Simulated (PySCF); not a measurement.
C2O2H4, in a box:

```
C O H
1.0
    13.00000    0.00000    0.00000
     0.00000   12.00000    0.00000
     0.00000    0.00000   12.00000
C O H
2 2 4
Direct
  0.42508 0.54424 0.46480
  0.50880 0.52370 0.52515
  0.58905 0.59345 0.53114
  0.52601 0.43207 0.58824
  0.41954 0.62039 0.41743
  0.36218 0.48546 0.46254
  0.63982 0.56057 0.57942
  0.46769 0.38311 0.58280
```

Program: PySCF 2.14.0. Alike in all runs: task atomic charges; potentials or basis 6-31g* (all-electron); no spin polarisation; cell as given; k mesh 1 × 1 × 1; smearing fixed.

Task: Order these runs on this cell by their band gap on the k mesh, lowest first.
A. level PBE
B. level revTPSS+D4; three-body dispersion term yes; three-centre integrals read from an earlier run's file
C. level B3PW91+D3; three-body dispersion term no; three-centre integrals read from an earlier run's file; exxdiv ewald
D. level MN15-L+D3; three-body dispersion term no; three-centre integrals read from an earlier run's file

Result: A (5.57 eV), B (6.01 eV), D (6.80 eV), C (7.64 eV).

Caveats: this is a molecule in a periodic box at the Γ point, so its band gap is the HOMO-LUMO gap; the basis of atomic orbitals isn't converged, which shifts pressures, moduli and gaps.

Run times: 4 timed runs behind this (inputs of 8 atoms) needed 17 to 28 s of wall time each, on 2 threads of Intel Xeon at 2.7 GHz. The hosts were shared, so the times are rough.
